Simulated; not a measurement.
All numbers below come from an electronic-structure code, DFT PBE, scalar-relativistic, plane waves, PAW. Cutoff 420 eV, Γ-centred meshes of about 0.25 Å⁻¹ or finer for metals and 0.3 Å⁻¹ for insulators (2π included), Gaussian smearing. These runs have no spin polarisation.

All energies are static (0 K, no zero-point motion).

Two relaxed structures of Zr2Te3Pd2:

A.

```yaml
crystal:
  lattice:
    - [5.49694, 0.00000, 0.00000]
    - [0.00000, 5.49694, 0.00000]
    - [0.00000, 0.00000, 5.66211]
  atoms:
    - { symbol: Zr, position: [0.00000, 0.50000, 0.50000] }
    - { symbol: Zr, position: [0.50000, 0.00000, 0.50000] }
    - { symbol: Te, position: [0.50000, 0.50000, 0.50000] }
    - { symbol: Te, position: [0.00000, 0.50000, 0.00000] }
    - { symbol: Te, position: [0.50000, 0.00000, 0.00000] }
    - { symbol: Pd, position: [0.00000, 0.00000, 0.74231] }
    - { symbol: Pd, position: [0.00000, 0.00000, 0.25769] }
```

B.

```yaml
crystal:
  lattice:
    - [4.23655, 0.00000, 0.00000]
    - [-2.11827, 3.66896, 0.00000]
    - [0.00000, 0.00000, 10.60932]
  atoms:
    - { symbol: Zr, position: [0.33333, 0.66667, 0.14772] }
    - { symbol: Zr, position: [0.66667, 0.33333, 0.85228] }
    - { symbol: Te, position: [0.33333, 0.66667, 0.68701] }
    - { symbol: Te, position: [0.66667, 0.33333, 0.31299] }
    - { symbol: Te, position: [0.00000, 0.00000, 0.00000] }
    - { symbol: Pd, position: [0.66667, 0.33333, 0.57705] }
    - { symbol: Pd, position: [0.33333, 0.66667, 0.42295] }
```

Question: Which form is favoured at zero pressure, and by what margin per atom?

Answer: B is lower, by 67 meV/atom. A has space group P4/mmm (No. 123), 24.4 Å³/atom and no gap on its mesh; B has space group P-3m1 (No. 164), 23.6 Å³/atom and no gap. Counting Te atoms around Pd and Zr (those within 1.25 times the shortest such distance or 1.15 times the sum of covalent radii), A has Zr 4, Pd 4 and B has Zr 6, Pd 4. The denser one is the lower, and pressure would at first widen the difference. Both come from trial cells of a structure search, whose lowest cell (P2_1/m, 23.6 Å³/atom) lies 44 meV/atom below the lower of the two.

Spin–orbit coupling, which can matter for Te, is left out. Trial moments fell under 0.15 μB along the way in P4/mmm and P-3m1; another start might hold them. B has imaginary phonons (to 57i cm⁻¹ on its k mesh, which matters in a metal), so it may be a saddle point. A kick in its own cell came back all the same. With atoms moved at random, A ended within 5 meV/atom of its own energy, in a cell of lower symmetry. Some types were kept out of the candidates beforehand, so the set may lack a known form.

Wall-clock times, where recorded: PBE single point (2 runs, 7 atoms), 38 to 63 s each on one thread; PBE cell relaxation (3 runs, 7 to 14 atoms), 1.8 to 4 min each on 1 to 4 threads; PBE phonon run, 25 min on 3 threads. They ran on Intel Xeon at 2.7 GHz. Launch command of the longest: `dft run input.yaml --threads 3 --pin off --max-ram 7680MiB --backend cpu --events-out ev --progress --plain --runs-dir out`. This isn't a like-for-like benchmark. The hosts were shared with other jobs. The program was a development build.
